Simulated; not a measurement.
Theory: DFT PBE, scalar-relativistic, plane waves, PAW. All cells share a 420 eV cutoff and Γ-centred k meshes spaced about 0.3 Å⁻¹ or finer (0.25 for metals, 2π included). No spin polarisation in the final relaxations.

These are static total energies at zero pressure. All come from trial cells, and lower structures may exist.

Question: These unrelaxed guesses for Sn5As are each relaxed within their symmetry. Order them by the energy at which they end, lowest first.
A.

```
CELL_PARAMETERS angstrom
3.45202 0.00000 0.00000
0.00000 3.45202 0.00000
0.00000 0.00000 14.62266
ATOMIC_POSITIONS crystal
Sn 0.50000 0.50000 0.33448
Sn 0.50000 0.50000 0.66552
Sn 0.00000 0.00000 0.17599
Sn 0.00000 0.00000 0.82401
Sn 0.00000 0.00000 0.50000
As 0.50000 0.50000 0.00000
```

B.

```
CELL_PARAMETERS angstrom
4.50000 0.00000 0.00000
-2.25000 3.89711 0.00000
0.00000 0.00000 11.00000
ATOMIC_POSITIONS crystal
Sn 0.66667 0.33333 0.66670
Sn 0.66667 0.33333 0.91670
Sn 0.00000 0.00000 0.25000
Sn 0.33333 0.66667 0.33330
Sn 0.33333 0.66667 0.58330
As 0.00000 0.00000 0.00000
```

C.

```
CELL_PARAMETERS angstrom
4.19000 0.00000 0.00000
-2.09500 3.62865 0.00000
0.00000 0.00000 20.56000
ATOMIC_POSITIONS crystal
Sn 0.00000 0.00000 0.37500
Sn 0.33333 0.66667 0.45830
Sn 0.66667 0.33333 0.29170
Sn 0.00000 0.00000 0.12500
Sn 0.33333 0.66667 0.20830
Sn 0.33333 0.66667 0.70830
Sn 0.00000 0.00000 0.62500
Sn 0.66667 0.33333 0.54170
Sn 0.00000 0.00000 0.87500
Sn 0.66667 0.33333 0.79170
As 0.66667 0.33333 0.04170
As 0.33333 0.66667 0.95830
```

D.

```
CELL_PARAMETERS angstrom
4.19000 0.00000 0.00000
-2.09500 3.62865 0.00000
0.00000 0.00000 10.28000
ATOMIC_POSITIONS crystal
Sn 0.33333 0.66667 0.16670
Sn 0.66667 0.33333 0.33330
Sn 0.00000 0.00000 0.50000
Sn 0.66667 0.33333 0.83330
Sn 0.33333 0.66667 0.66670
As 0.00000 0.00000 0.00000
```

Answer: B (ends in P3m1, 0 meV/atom), D (ends in P-3m1, 14 meV/atom), C (ends in P-3m1, 47 meV/atom), A (ends in P4/mmm, 59 meV/atom).

For metals, differences of a few meV/atom aren't resolved. A magnetic state wasn't ruled out in cells without spin, among them P3m1, P-3m1 at 28.0 Å³/atom, P4/mmm. Cells relaxed within their symmetry can be saddle points. Some structure types and database cells were kept out of the candidates from the start, so a known form may be missing.

Timing: 8 of the runs behind this (PBE cell relaxation; inputs of 6 to 12 atoms) took 20 s to 8.6 min of wall time each (median 92 s), on one thread of Intel Xeon at 2.7 GHz. Launch command: `dft run input.yaml --threads 1 --pin off --max-ram 2560MiB --backend cpu --events-out ev --progress --plain --runs-dir out`. The hosts were shared, so the times are rough. The program was a development build.
